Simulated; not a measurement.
The cell is AlAs, 4H polytype; cell and atoms were relaxed with r2SCAN. Space group P6_3mc (No. 186), hexagonal; conventional cell a = 4.011 Å, c = 13.139 Å, 22.88 Å³ an atom. Al is surrounded by 4 As at 2.46 Å; Al is surrounded by 4 As at 2.46–2.47 Å; As is surrounded by 4 Al at 2.46 Å; As is surrounded by 4 Al at 2.46–2.47 Å.

```cif
data_structure
_symmetry_space_group_name_H-M 'P6_3mc'
_symmetry_Int_Tables_number 186
_cell_length_a 4.0109
_cell_length_b 4.0109
_cell_length_c 13.1391
_cell_angle_alpha 90.000
_cell_angle_beta 90.000
_cell_angle_gamma 120.000
_cell_volume 183.05
loop_
_atom_site_label
_atom_site_type_symbol
_atom_site_symmetry_multiplicity
_atom_site_Wyckoff_symbol
_atom_site_fract_x
_atom_site_fract_y
_atom_site_fract_z
_atom_site_occupancy
Al1 Al 2 a 0.00000 0.00000 0.00009 1
Al2 Al 2 b 0.33333 0.66667 0.25002 1
As1 As 2 a 0.00000 0.00000 0.18712 1
As2 As 2 b 0.33333 0.66667 0.43778 1
```

The questions ask for values computed with a plane-wave code on this geometry. Simulation only: non-magnetic, and no claim that this is the phase found in nature.

**Question.** Is there a gap with r2SCAN, and of what kind?

**Answer.** The r2SCAN gap is indirect, 2.03 eV (Γ to Γ–M (0.95 of the way from Γ)), below the direct gap of 2.45 eV at Γ.

**Question.** What does PBE+SOC give for the gap (12×12×2 mesh)?

**Answer.** PBE+SOC gives an indirect gap of 1.54 eV, from Γ to Γ–M (0.95 of the way from Γ); the least direct gap is 1.84 eV at Γ. The gap differs by -0.49 eV from r2SCAN's.

**Question.** What does HSE06 give for the gap (6×6×2 mesh)?

**Answer.** The HSE06 gap is indirect, 2.30 eV (Γ to Γ–M (0.95 of the way from Γ)), below the direct gap of 2.70 eV at Γ. The gap differs by +0.27 eV from r2SCAN's.

**Question.** Estimate the gap with PBE0 on 6×6×2.

**Answer.** With PBE0 the valence top lies at Γ and the conduction bottom at Γ–M (0.95 of the way from Γ), 2.96 eV higher; the smallest vertical gap, at Γ, is 3.36 eV. The gap differs by +0.93 eV from r2SCAN's.

Only the levels marked +SOC include spin-orbit coupling.

Where an edge lies off the special points, it is a point of the mesh or the k point where a search put PBE's edge or least direct gap, reused for the other functionals, whose own edges may lie a little apart.

The meshes of the hybrids are coarse, so their gaps aren't converged to the digits shown.

PBE's own run along the path (1.65 eV) came before the search for the edges and missed one, so it isn't listed.

Cost: 7 timed runs behind this (inputs of 8 atoms) needed 14 to 77 s of wall time each (median 26 s), on 2 threads of AMD EPYC 7R13 (Zen 3), plus one NVIDIA H100 GPU for 3 of the runs. Among them: PBE band structure, 20 s on 2 threads; r2SCAN single point, 23 s on 2 threads; r2SCAN relaxation, 26 s on 2 threads; HSE06 single point, 69 s on one NVIDIA H100 GPU, with 2 threads; PBE0 single point, 76 s on one NVIDIA H100 GPU, with 2 threads; PBE relaxation, 77 s on 2 threads. Launch command of the longest: `dft run input.yaml --threads 2 --pin off --max-ram 29491MiB --backend cpu --events-out ev --progress --plain --runs-dir out`. This isn't a like-for-like benchmark. The hosts were shared with other jobs. The program was a development build.
